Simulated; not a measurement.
Input

```yaml
crystal:
  lattice:
    - [3.2030520135, 0.0, 0.0]
    - [-1.6015260067, 2.7739244133, 0.0]
    - [0.0, 0.0, 10.461167876]
  atoms:
    - { symbol: Mg, position: [0.0, 0.0, 0.0] }
    - { symbol: Mg, position: [0.0, 0.0, 0.5] }
    - { symbol: Mg, position: [0.3333333333, 0.6666666667, 0.25] }
    - { symbol: Mg, position: [0.6666666667, 0.3333333333, 0.75] }
hamiltonian:
  xc: blyp
  pseudopotentials:
    kind: paw
    paw:
      Mg: "pseudopotentials/Mg.paw"
basis:
  ecutwfc: 420
  fft_grid_basis: typed
kpoints:
  mp_grid: { grid: [11, 11, 3], shift: [0, 0, 0] }
magnetization:
  spin_polarized: false
scf:
  occupations: { method: fermi_dirac, width: 0.1 }
relax:
  max_steps: 60
  f_tol: 0.01
  cell: {}
```

and its output:

```
Engine: dft, aarch64-unknown-linux-gnu
Pseudopotentials: kind: paw
Pseudopotential: Mg, paw, valence charge 10, recommended cutoff 420 eV (normal) 
Functional definition: BLYP
  parameter beta = 0.0042
  parameter a = 0.04918
  parameter b = 0.132
  parameter c = 0.2533
  parameter d = 0.349
  exchange = b88_x(beta = beta)
  correlation = lyp_c(a = a, b = b, c = c, d = d)
Crystal: 4 atoms, lattice volume = 92.948 Å³
Basis set: ecut = 420 eV, 1823 PW (Γ), exchange–correlation on 48×48×144 points (8 copies of the dense FFT grid, shifted against one another)
Bands: 24, of which v1, the nominal top of the filled ones, is band 20 counted from 1 (19 counted from 0)
Symmetry: 24 space group operations
Space group: P63/mmc (ITA 194), of the structure as read, at distance tolerance 4.5e-5 Å
k-points: 32 of 363
Non-local potential: Mg, projectors of the file, l = 0: 3, l = 1: 2, l = 2: 1
PAW form: soft (Blöchl's): semilocal exchange-correlation on the pseudo side does not see the compensation charge
PAW frozen core: Mg, regenerated for the run's functional, and the local potential with it (the file was generated under x = pbe(κ = 0.804, μ = 0.2195149727645171), c = pbe(β = 0.06672455060314922))
PAW one-centre angular grid: Mg, 110 points (default); XC on 64 Gauss nodes
Initial density: superposition of atomic densities (neutral atoms: chi_scale 0, normalization atom), corrected by the library's trained network
Initial wavefunctions: pseudopotential atomic-orbital guess
Functional: x = b88, c = lyp
SCF iter   1: F=—  HF=-7707.083746 eV  |F-HF|=—  |Δ(HF+E_count)|=         —  Δρ=3.05e-3  dr2=1.04e-2  ethr=1.77e-3  ⟨swp⟩=5.9  Hψ=3599  notcnv=0
SCF iter   2: F=—  HF=-7707.084227 eV  |F-HF|=—  |Δ(HF+E_count)|=   4.82e-4  Δρ=2.14e-3  dr2=5.91e-3  ethr=2.60e-5  ⟨swp⟩=1.0  Hψ=1025  notcnv=0
SCF iter   3: F=—  HF=-7707.085717 eV  |F-HF|=—  |Δ(HF+E_count)|=   1.49e-3  Δρ=4.76e-4  dr2=3.40e-4  ethr=1.48e-5  ⟨swp⟩=2.0  Hψ=899  notcnv=0
SCF iter   4: F=—  HF=-7707.085823 eV  |F-HF|=—  |Δ(HF+E_count)|=   1.07e-4  Δρ=1.12e-4  dr2=1.21e-5  ethr=8.50e-7  ⟨swp⟩=2.0  Hψ=902  notcnv=0
SCF iter   5: F=—  HF=-7707.085867 eV  |F-HF|=—  |Δ(HF+E_count)|=   4.36e-5  Δρ=4.10e-5  dr2=1.86e-6  ethr=3.03e-8  ⟨swp⟩=2.0  Hψ=926  notcnv=0
...
Initial wavefunctions: pseudopotential atomic-orbital guess (no wavefunctions were taken with the density)
iter 1 solved again at ethr=5.12e-9 eV; its pass at ethr=3.10e-3 eV (dr2=2.05e-6 eV) is discarded
SCF iter   1: F=—  HF=-7707.087297 eV  |F-HF|=—  |Δ(HF+E_count)|=         —  Δρ=3.59e-5  dr2=2.70e-8  ethr=5.12e-9  ⟨swp⟩=3.5  Hψ=5787  notcnv=0
SCF iter   2: F=—  HF=-7707.087375 eV  |F-HF|=—  |Δ(HF+E_count)|=   7.81e-5  Δρ=1.82e-5  dr2=7.47e-9  ethr=6.75e-11  ⟨swp⟩=2.2  Hψ=1165  notcnv=0
SCF iter   3: F=—  HF=-7707.087391 eV  |F-HF|=—  |Δ(HF+E_count)|=   1.62e-5  Δρ=5.51e-7  dr2=2.18e-10  ethr=1.87e-11  ⟨swp⟩=2.0  Hψ=902  notcnv=0
SCF iter   4: F=—  HF=-7707.087391 eV  |F-HF|=—  |Δ(HF+E_count)|=   4.47e-9  Δρ=3.08e-7  dr2=8.35e-11  ethr=1.00e-12  ⟨swp⟩=4.0  Hψ=2334  notcnv=0
SCF iter   5: F=-7707.087391 eV  HF=-7707.087391 eV  |F-HF|=2.73e-12  |Δ(HF+E_count)|=   1.81e-9  Δρ=4.09e-8  dr2=2.85e-13  ethr=1.00e-12  ⟨swp⟩=4.0  Hψ=2334  notcnv=0
SCF 4 converged in 5 iterations: F = -7707.087391 eV  dr2 = 2.85e-13
relax step   4: F+E_penalty+E_count = -7707.08739104 eV  Δ(F+E_penalty+E_count) = -2.545e-5 eV  max|allowed force component| = 7.401e-17 eV/Å  Δτ_max = 0.0000 Å  P = +0.002 GPa  Ω = 94.104 Å³  stress off target by 4.21e-3 GPa  SCF on the basis re-selected at this cell (its energy is not comparable with the rows above)  (5 SCF iters)
basis re-selected at this cell: Δ(F+E_penalty+E_count) = -2.545e-5 eV, ΔP = +0.001 GPa vs the last step (what re-selecting the basis moved, of the pressure what is left beyond the Pulay correction that the steps carried, after the strain that the cell walked since its last selection, with what the two solves' SCF thresholds leave and, on support functions, any second-order correction that the steps lacked; it is no measure of the basis error at this ecutwfc). This SCF's stress stands 4.21e-3 GPa from its target on what of the cell is left free (relax.cell.stress_tol is 5.00e-2 GPa) and its largest allowed force component is 7.40e-17 eV/Å (relax.f_tol is 1.00e-2 eV/Å): within both
SCF converged after 5 iterations
Free energy (F): -7707.087391 eV
Harris-Foulkes:  -7707.087391 eV  (|F-HF|=2.73e-12)
Internal energy: -7707.043074 eV  (E = F + TS)
E sigma→0 (E₀):  -7707.065232 eV
Entropy (-TS):   -0.044317 eV (-11.079 meV/atom)
Fermi energy:    5.879524 eV
--- Per-component energies (eV) ---
  E_band       = -1433.165039
  E_kinetic    = 299.584443
  E_local      = -6509.147003  (includes V_loc(G=0)·N_el)
  E_nonlocal   = 368.884641
  E_hartree    = 2333.114141
  E_xc         = -110.001315
  E_vxc        = -142.447440  (∫ρ·V_xc dr)
  E_paw        = -1186.604719  (= ΣΔE_a)
  E_vpaw       = -116.267964  (= ΣTr[D̂ρ^β])
  E_aug_tail   = -0.000002  (compensation charges beyond the density's cutoff)
  E_ewald      = -2902.882222
  E_core_change = 0.008961  (= ΣΔE_core)
  E_smearing   = -0.044317  (= −TS)
  E_closure    = 0.000000  (closes the sum)
  Σ components = -7707.087391   (vs F -7707.087391, Δ=0.00e0)
--- Forces (eV/Å), atoms counted from 1 ---
  atom   1  Mg     0.00000000    -0.00000000     0.00000000
  atom   2  Mg     0.00000000    -0.00000000     0.00000000
  atom   3  Mg     0.00000000     0.00000000    -0.00000000
  atom   4  Mg    -0.00000000    -0.00000000     0.00000000
  max |Σ_I F_I| component: 2.38e-28 eV/Å
--- Stress (GPa, compression-positive) ---
        0.004211      -0.000000       0.000000
       -0.000000       0.004211       0.000000
        0.000000       0.000000      -0.001680
  P = ⅓ Tr σ = 0.0022 GPa (0.022 kbar)
--- Relaxed structure (3 steps of the walk, 3 accepted, 1 SCFs on fresh bases) ---
  F+E_penalty+E_count = -7707.08739104 eV   max|allowed force component| = 7.401e-17 eV/Å   (the final SCF, on the basis selected at the relaxed cell)
  cell:  # Å, volume = 94.1040 Å³
    - [3.2193196963004658, -2.901415810384972e-11, 0.0]
    - [-1.6096598481251059, 2.788012639914314, 0.0]
    - [0.0, 0.0, 10.484533108430844]
  atoms:
    - { symbol: Mg, position: [-2.4258352596473587e-35, -3.254521489842305e-35, 0.0] }
    - { symbol: Mg, position: [-8.69644432712672e-35, -9.908209869089107e-35, 0.5000000000000001] }
    - { symbol: Mg, position: [0.33333333333333326, 0.6666666666666666, 0.25000000000000006] }
    - { symbol: Mg, position: [0.6666666666666667, 0.33333333333333326, 0.7500000000000001] }
```

Time and hardware: the BLYP relaxation behind this (4 atoms in its input) took 4.2 s on 2 threads of Arm Neoverse V2. The host was shared with other jobs. The program was a development build.
